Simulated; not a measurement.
All numbers below come from an electronic-structure code, DFT PBE, scalar-relativistic, plane waves, PAW. All cells share a 420 eV cutoff and Γ-centred k meshes spaced about 0.3 Å⁻¹ or finer (0.25 for metals, 2π included). No spin polarisation.

These are static total energies at zero pressure.

Two forms of Sc₂Ga₅As were relaxed alike.

A.

Space group I4/mmm (No. 139). a = 5.768 Å, b = 5.768 Å, c = 8.620 Å, α = 90.00°, β = 90.00°, γ = 90.00°
| atom | site | symmetry | x | y | z |
| --- | --- | --- | --- | --- | --- |
| Sc | 4c | mmm. | 0.0000 | 0.5000 | 0.0000 |
| Ga | 2b | 4/mmm | 0.5000 | 0.5000 | 0.0000 |
| Ga | 8f | ..2/m | 0.7500 | 0.2500 | 0.2500 |
| As | 2a | 4/mmm | 0.0000 | 0.0000 | 0.0000 |

B.

Space group P4/mmm (No. 123). a = 4.060 Å, b = 4.060 Å, c = 8.691 Å, α = 90.00°, β = 90.00°, γ = 90.00°
| atom | site | symmetry | x | y | z |
| --- | --- | --- | --- | --- | --- |
| Sc | 1b | 4/mmm | 0.0000 | 0.0000 | 0.5000 |
| Sc | 1a | 4/mmm | 0.0000 | 0.0000 | 0.0000 |
| Ga | 4i | 2mm. | 0.0000 | 0.5000 | 0.7401 |
| Ga | 1d | 4/mmm | 0.5000 | 0.5000 | 0.5000 |
| As | 1c | 4/mmm | 0.5000 | 0.5000 | 0.0000 |

Task: Which arrangement of the elements on these sites is preferred, and by what margin?

Result: They are level within the accuracy (3 meV/atom apart, with B the lower in these runs). The two share one framework of sites and differ in which element sits where. A has space group I4/mmm (No. 139), 17.9 Å³/atom and no gap on its mesh; B has space group P4/mmm (No. 123), 17.9 Å³/atom and no gap. Counting Ga or Sc atoms around As (for each partner element, those within 1.25 times its shortest distance or 1.15 times the sum of covalent radii, where it is the nearest in units of that sum or under 1.3; a plus sign parts groups by distance over the sum of covalent radii), A and B both have As 4+8. In A, Sc has 10 Ga at 2.88–2.97 Å and 2 As at 2.88 Å; Ga on a site of symmetry 4/mmm has 4 Sc at 2.88 Å and 8 Ga at 2.97 Å; around As lie 4 Sc at 2.88 Å and 8 Ga at 2.97 Å; 1 more site not described. In B, Sc on its first site has 12 Ga at 2.87–2.91 Å; Ga on a site of symmetry 2mm is surrounded by 6 Ga at 2.87–2.91 Å, 4 Sc at 2.91–3.04 Å and 2 As at 3.04 Å; around As lie 4 Sc at 2.87 Å and 8 Ga at 3.04 Å; 2 more sites not described. Both come from trial cells of a structure search, whose lowest cell (P4/nmm, 18.4 Å³/atom) lies 20 meV/atom below the lower of the two.

For metals, differences of a few meV/atom aren't resolved. Trial moments fell under 0.15 μB along the way in I4/mmm and P4/mmm; another start might hold them. Cells relaxed within their symmetry can be saddle points.

Wall time of the runs, where recorded: PBE single point (2 runs, 8 atoms), 29 to 34 s each; PBE cell relaxation (3 runs, 8 to 16 atoms), 3.2 to 8 min each. They ran on one thread of Intel Xeon at 2.7 GHz. Launch command: `dft run input.yaml --threads 1 --pin off --max-ram 2560MiB --backend cpu --events-out ev --progress --plain --runs-dir out`. This isn't a like-for-like benchmark. The hosts were shared, and the program was a development build.
